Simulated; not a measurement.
Level of theory: DFT PBE, scalar-relativistic, plane waves, PAW. All cells share a 420 eV cutoff and Γ-centred k meshes spaced at most about 0.3 Å⁻¹ (about 0.25 or finer for metals, 2π included). Spin is collinear in cells that carry moments; the others ran without spin or lost their moments.

Each guess is relaxed in cell and atoms at zero pressure, on a coarse mesh first where it starts far from rest and then on a converged one. The steps can't lower the symmetry of the start, but it can rise. Energies are static (0 K, no zero-point motion).

Two unrelaxed guesses for VRhC4N4:

Guess 1. (collinear spin from parallel moments)

```
V Rh C N
1.0
     7.20471    0.00000    0.00000
     0.00000    7.20471    0.00000
     0.00000    0.00000    3.64920
V Rh C N
1 1 4 4
Cartesian
  3.6024 3.6024 0.0000
  0.0000 0.0000 0.0000
  1.3555 5.8492 0.0000
  5.8492 1.3555 0.0000
  1.3555 1.3555 0.0000
  5.8492 5.8492 0.0000
  2.1828 5.0219 0.0000
  5.0219 2.1828 0.0000
  2.1828 2.1828 0.0000
  5.0219 5.0219 0.0000
```

Guess 2. (collinear spin from parallel moments)

```
V Rh C N
1.0
     5.88262    0.00000    0.00000
     0.00000    5.88262    0.00000
     0.00000    0.00000    5.88262
V Rh C N
1 1 4 4
Direct
  0.00000 0.00000 0.00000
  0.50000 0.50000 0.50000
  0.18814 0.18814 0.18814
  0.18814 0.81186 0.81186
  0.81186 0.18814 0.81186
  0.81186 0.81186 0.18814
  0.30297 0.30297 0.30297
  0.30297 0.69703 0.69703
  0.69703 0.30297 0.69703
  0.69703 0.69703 0.30297
```

Question: Do they relax into the same structure? If not, which is lower?

Answer: No. Guess 1 ends lower, by 0.41 eV/atom. Guess 1: P4/mmm at 18.9 Å³/atom → P4/mmm at 15.9 Å³/atom; Guess 2: P-43m at 20.4 Å³/atom → P-43m at 20.4 Å³/atom. The shortest distance is 1.18 Å (C–N) in the end of guess 1 and 1.19 Å (C–N) in the end of guess 2. End of guess 1. Conventional cell: a = 7.218 Å, c = 3.059 Å. V is surrounded by 4 N at 1.96 Å; Rh is surrounded by 4 C at 1.97 Å; C is surrounded by 1 N at 1.18 Å and 1 Rh at 1.97 Å; N has 1 C at 1.18 Å and 1 V at 1.96 Å. End of guess 2. Conventional cell: a = 5.889 Å. V has 4 C at 1.95 Å; Rh is surrounded by 4 N at 1.96 Å; C is surrounded by 1 N at 1.19 Å and 1 V at 1.95 Å; N is surrounded by 1 C at 1.19 Å and 1 Rh at 1.96 Å.

Ends held by symmetry can be saddle points. Even the lowest of the cells shown lies +0.23 eV/atom against the elements. The magnetic state reached may not be the lowest. Some candidate types were left out of the draw beforehand, so a known form may be missing.
